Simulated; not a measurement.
Method: DFT PBE, scalar-relativistic, plane waves, PAW. Settings: cutoff 420 eV, Γ-centred meshes spaced at most about 0.3 Å⁻¹ (2π included), Gaussian smearing. No spin polarisation.

Temperature and zero-point effects are left out.

Two forms of Be2CdTe3 were relaxed alike.

A.

```yaml
crystal:
  lattice:
    - [-2.08494, 6.30831, 3.02312]
    - [2.08494, -6.30831, 3.02312]
    - [2.08494, 6.30831, -3.02312]
  atoms:
    - { symbol: Be, position: [0.67085, 0.99964, 0.67121] }
    - { symbol: Be, position: [0.32843, 0.99964, 0.32879] }
    - { symbol: Cd, position: [0.99320, 0.99320, 0.00000] }
    - { symbol: Te, position: [0.90971, 0.72491, 0.18480] }
    - { symbol: Te, position: [0.54012, 0.72491, 0.81520] }
    - { symbol: Te, position: [0.30770, 0.80770, 0.50000] }
```

B.

```yaml
crystal:
  lattice:
    - [6.30712, -3.64833, 0.00000]
    - [6.30712, 3.64833, 0.00000]
    - [0.00000, 0.00000, 6.89270]
  atoms:
    - { symbol: Be, position: [0.48718, 0.16876, 0.49964] }
    - { symbol: Be, position: [0.16876, 0.48718, 0.99964] }
    - { symbol: Be, position: [0.51282, 0.83124, 0.99964] }
    - { symbol: Be, position: [0.83124, 0.51282, 0.49964] }
    - { symbol: Cd, position: [0.82554, 0.17446, 0.00017] }
    - { symbol: Cd, position: [0.17446, 0.82554, 0.50018] }
    - { symbol: Te, position: [0.46318, 0.16372, 0.14029] }
    - { symbol: Te, position: [0.83628, 0.53682, 0.14029] }
    - { symbol: Te, position: [0.20716, 0.79284, 0.08997] }
    - { symbol: Te, position: [0.16372, 0.46318, 0.64029] }
    - { symbol: Te, position: [0.53682, 0.83628, 0.64029] }
    - { symbol: Te, position: [0.79284, 0.20716, 0.58996] }
```

**Question.** Which is lower in energy, and by how much?

**Answer.** B is lower, by 10 meV/atom. A has Be and Cd ordered on zinc blende sites, space group Imm2 (No. 44), 26.5 Å³/atom and a gap of 1.76 eV on its mesh; B has Be and Cd ordered on wurtzite sites, space group Cmc2_1 (No. 36), 26.4 Å³/atom and a gap of 1.95 eV. Counting Te atoms around Be and Cd (those within 1.25 times the shortest such distance or 1.15 times the sum of covalent radii, 1.27 where that leaves under three), A and B both have Be 4, Cd 4. Both come from invented guesses.

These runs have no spin–orbit coupling, which can matter for Te. Kohn–Sham gaps at this level usually fall short of measured ones. The missing spin–orbit coupling can work the other way here. Cells relaxed within their symmetry can be saddle points.
